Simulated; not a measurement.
## Structure optimisation: chromium, hcp

Level of theory: DFT, BLYP, plane waves (420 eV) with PAW, scalar-relativistic. (PAW data from PBE, frozen cores regenerated.)

k-point mesh 14×14×8, Fermi-Dirac smearing 0.05 eV, starting moments 1.50, -1.50 μB. Cell and atoms relax.

Starting structure:

```
Cr
1.0
     2.56926    0.00000    0.00000
    -1.28463    2.22504    0.00000
     0.00000    0.00000    4.19560
Cr
2
Direct
  0.33333 0.66667 0.25000
  0.66667 0.33333 0.75000
```

The pressure at the start is 5.3 GPa. By how much does the volume change?

From 11.99 to 12.32 Å³ per atom, 2.7 %. The final cell has a = 2.504 Å, c = 4.538 Å (c/a = 1.812).

How much energy does the relaxation gain?

55.1 meV per atom.

Which magnetic state does it end in?

non-magnetic.

Run time: the BLYP relaxation behind this (2 atoms in its input) took 79 s of wall time on 2 threads of Arm Neoverse V1. The host was shared, and the program was a development build.
